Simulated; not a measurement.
ZrSnO4 on the sites of tetragonal HfO2 (it has left that coordination), 12 atoms and 100 valence electrons in a cell of about 140 Å³, was run 8 times, each time on 1 × NVIDIA H100 80GB HBM3 with 2 threads of AMD EPYC 7R13 Processor (Zen 3) (shared host).

| run | k mesh | irreducible k | cutoff (eV) | plane waves | bands | SCF iterations | wall time | peak host memory (GiB) |
| --- | --- | --- | --- | --- | --- | --- | --- | --- |
| relaxation, PBE | 6×8×4 | 70 | 420 | 2807 | 62 | 242 | ? | ? |
| relaxation, r2SCAN | 4×6×4 | 40 | 500 | 3569 | 62 | 75 | 42 s | 1.3 |
| bands, PBE | 6×8×4 | 70 | 420 | 2719 | 57 | 8 | ? | ? |
| single point, r2SCAN | 6×8×4 | 70 | 500 | 3569 | 57 | 8 | 11 s | 1.4 |
| single point, HSE06 | 4×4×2 | 18 | 420 | 2719 | 57 | 19 | ? | ? |
| single point, PBE+SOC | 6×8×4 | 70 | 420 | 2719 | 114 | 11 | 24 s | 1.4 |
| field response, r2SCAN | 4×6×4 | 52 | 500 | 3569 | 62 | 16 | ? | ? |
| single point, PBE0 | 4×4×2 | 18 | 420 | 2719 | 57 | 19 | 55 s | 2.8 |

Q: What time and memory did the runs marked ? need?

A:
```tsv
run	wall time	peak host memory (GiB)
bands, PBE	8.5 s	1.4
relaxation, PBE	2.8 min	1.3
field response, r2SCAN	97 s	4
single point, HSE06	81 s	2.8
```

Only the levels marked +SOC include spin-orbit coupling.
